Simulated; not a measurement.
## Electric field gradients in In₂O₃ under strain

The cell is a structure deposited in the COD, relaxed with PBE at fixed cell and then changed (z compressed by 3 %, ions relaxed).

```
CELL_PARAMETERS angstrom
2.74350 1.58396 4.69157
-2.74350 1.58396 4.69157
0.00000 -3.16792 4.69157
ATOMIC_POSITIONS crystal
In 0.35987 0.35987 0.35987
In 0.14013 0.14013 0.14013
In 0.64013 0.64013 0.64013
In 0.85987 0.85987 0.85987
O 0.54489 0.95511 0.25000
O 0.25000 0.54489 0.95511
O 0.95511 0.25000 0.54489
O 0.45511 0.04489 0.75000
O 0.75000 0.45511 0.04489
O 0.04489 0.75000 0.45511
```

Sites (sets of like atoms) are named by element and the number of their first atom in this list.

All values are calculated (DFT, PBE, plane waves and PAW, scalar-relativistic, 420 eV cutoff, Γ-centred 7×7×7 k-points, Fermi–Dirac smearing 0.02 eV), not measured.

V_zz is the principal component of the electric field gradient with the largest magnitude, η = (V_xx − V_yy)/V_zz and C_Q = eQV_zz/h. Directions are in the Cartesian axes of the cell vectors above, for the atom listed; none is given where the gradient is under 0.02 or η is above 0.95.

```json
{"site": "In", "first atom": "1", "first shell": "6 O at 2.10–2.24 Å", "V_zz (10²¹ V/m²)": "6.39", "η": "0.00", "direction of V_zz (x, y, z)": "0.00 0.00 1.00"}
{"site": "O", "first atom": "5", "first shell": "4 In at 2.10–2.24 Å", "V_zz (10²¹ V/m²)": "-4.23", "η": "0.41", "direction of V_zz (x, y, z)": "0.00 0.53 0.85"}
```

An axis of threefold or higher order runs through In, so V_zz lies along it and η is zero.

Without spin–orbit coupling (the program notes it for In) the gradients can shift by some per cent, and by up to a factor of two, as the program warns. At this changed cell the PBE pressure is 14 GPa.

The relaxation (4 steps) took 17 s of wall time (63 s of CPU time) and 0.64 GiB at its peak, on 4 threads of Arm Neoverse V2 (aarch64; 8 cores open to the job, memory cap 8.0 GiB, no GPU), a shared host with a load of 0.6 a core.
